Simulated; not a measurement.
**GeS2, before and after**

The guess for GeS2 was made by a generator: sheets of the PdN2 type stacked in turn (Pmmm, No. 47) (elements of the layers in order: GeS2 (PdN2 type), GeS2 (PdN2 type)). A sheet's type names the database crystal that the layer was cut from.

start.cif

```cif
data_structure
_symmetry_space_group_name_H-M 'P 1'
_symmetry_Int_Tables_number 1
_cell_length_a 3.7800
_cell_length_b 3.9835
_cell_length_c 6.7543
_cell_angle_alpha 90.000
_cell_angle_beta 90.000
_cell_angle_gamma 90.000
_cell_volume 101.70
loop_
_atom_site_label
_atom_site_type_symbol
_atom_site_fract_x
_atom_site_fract_y
_atom_site_fract_z
_atom_site_occupancy
Ge1 Ge 0.00000 0.00000 0.00000 1
S1 S 0.00000 0.00000 0.61328 1
S2 S 0.00000 0.00000 0.38672 1
```

All numbers below come from DFT PBE+D3(BJ), scalar-relativistic, plane waves, PAW. Cutoff 420 eV, Gaussian smearing, Γ-centred meshes. Cell and atoms relax first on a coarse mesh and then on a finer one. In between, the cell is made exact in the group found at 0.06 Å. In metals the finer mesh still leaves noise of several meV/atom or more. The steps can't lower the symmetry of their start. No spin polarisation.

end.cif

```cif
data_structure
_symmetry_space_group_name_H-M 'P 1'
_symmetry_Int_Tables_number 1
_cell_length_a 2.5629
_cell_length_b 2.5629
_cell_length_c 8.2618
_cell_angle_alpha 90.000
_cell_angle_beta 90.000
_cell_angle_gamma 90.000
_cell_volume 54.27
loop_
_atom_site_label
_atom_site_type_symbol
_atom_site_fract_x
_atom_site_fract_y
_atom_site_fract_z
_atom_site_occupancy
Ge1 Ge 0.00000 0.00000 0.00000 1
S1 S 0.00000 0.00000 0.69207 1
S2 S 0.00000 0.00000 0.30793 1
```

The symmetry goes from Pmmm (No. 47) to P4/mmm (No. 123). The volume per atom shrinks by 46.6 %, from 33.9 to 18.1 Å³. The shortest distance goes from 1.53 Å (S–S) to 2.54 Å (Ge–S). The energy falls by about 2.1 eV/atom (the start's value is from the coarse mesh).

```yaml
Volume_per_atom: 18.1 Å³
Density: 4.2 g/cm³
Formation_energy: +0.19 eV/atom
Gap_on_the_18×18×6_mesh_of_the_3-atom_cell: 0 eV (a metal)
```

The zero of energy is the elements' standard structures at the same level; no fitted shifts are applied. The separate elements lie lower, so it is unstable against them.

The last run used Gaussian smearing of 0.10 eV. Symmetry constrained the relaxation, so the result can be a saddle point. In all, the 4 runs took 3 min on 1 thread of Intel(R) Xeon(R) Platinum 8259CL CPU @ 2.50GHz (Skylake/Cascade Lake) (shared host).
